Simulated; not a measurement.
Relaxing magnesium (diamond)

Computed with DFT, PBE, plane waves (420 eV) with PAW, scalar-relativistic.

k-point mesh 9×9×9, Fermi-Dirac smearing 0.1 eV, no spin polarisation. Cell and atoms relax.

Starting structure:

```cif
data_structure
_symmetry_space_group_name_H-M 'P 1'
_symmetry_Int_Tables_number 1
_cell_length_a 4.4602
_cell_length_b 4.4602
_cell_length_c 4.4602
_cell_angle_alpha 60.000
_cell_angle_beta 60.000
_cell_angle_gamma 60.000
_cell_volume 62.74
loop_
_atom_site_label
_atom_site_type_symbol
_atom_site_fract_x
_atom_site_fract_y
_atom_site_fract_z
_atom_site_occupancy
Mg1 Mg 0.12500 0.12500 0.12500 1
Mg2 Mg 0.87500 0.87500 0.87500 1
```

Q: What cell does the relaxation end in?

A: Fd-3m with a = 6.864 Å; 40.42 Å³ per atom against 31.37 at the start (28.8 %).

Q: How much energy does the relaxation gain?

A: 105.1 meV per atom.

The PBE relaxation behind this (2 atoms in its input) needed 16 s of wall time on one thread of Intel Xeon Platinum 8259CL (Skylake/Cascade Lake). The host was shared, and the program was a development build.
